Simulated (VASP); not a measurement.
## Results of a VASP single-point calculation on GeSe (rocksalt)

POSCAR

```
Ge Se
 1.0000000000000000
    -0.0000000000000000    2.8108905654226368    2.8108905654226368
     2.8108905654226368    0.0000000000000000    2.8108905654226368
     2.8108905654226368    2.8108905654226368   -0.0000000000000000
 Ge  Se
   1   1
Cartesian
 -0.0000000000000000 -0.0000000000000000  0.0000000000000000
  2.8108905654226368  2.8108905654226368  2.8108905654226368
```

```
gap between bands v and c : 0.00 eV
least direct gap          : 0.00 eV
```

Band v is the last that the valence electrons fill when counted band by band, and c is the next. Levels in eV from the top of v:

| point | v−1 | v | c | c+1 |
| --- | --- | --- | --- | --- |
| Γ | -2.81 | -2.81 | 4.03 | 4.03 |
| X | -4.69 | -4.69 | 2.93 | 5.66 |
| K | -4.12 | -3.43 | 3.40 | 3.63 |
| L | -2.52 | 0.00 | 0.00 | 0.41 |
| W | -6.01 | -1.29 | 0.96 | 5.64 |

Problem. Which of these levels of theory gave these results?
A. HSE06
B. PBE with spin–orbit coupling
C. LDA
D. r²SCAN
E. PBE0
F. PBE
G. PBEsol

Solution. D.

The INCAR was:

```
METAGGA = R2SCAN
EDIFF = 1E-7
LCHARG = .FALSE.
NSW = 0
LREAL = .FALSE.
LASPH = .TRUE.
SIGMA = 0.02
IBRION = -1
NELM = 120
PREC = Accurate
ISMEAR = -1
ISIF = 2
ENCUT = 520
ALGO = Normal
NBANDS = 17
LWAVE = .FALSE.
```

A run of the r2SCAN single point behind this (2 atoms in its input) took 72 s of wall time on one MPI rank of Intel Xeon Platinum 8488C. Command: `mpirun -np 1 vasp_std`. The host was shared, so the time is rough.
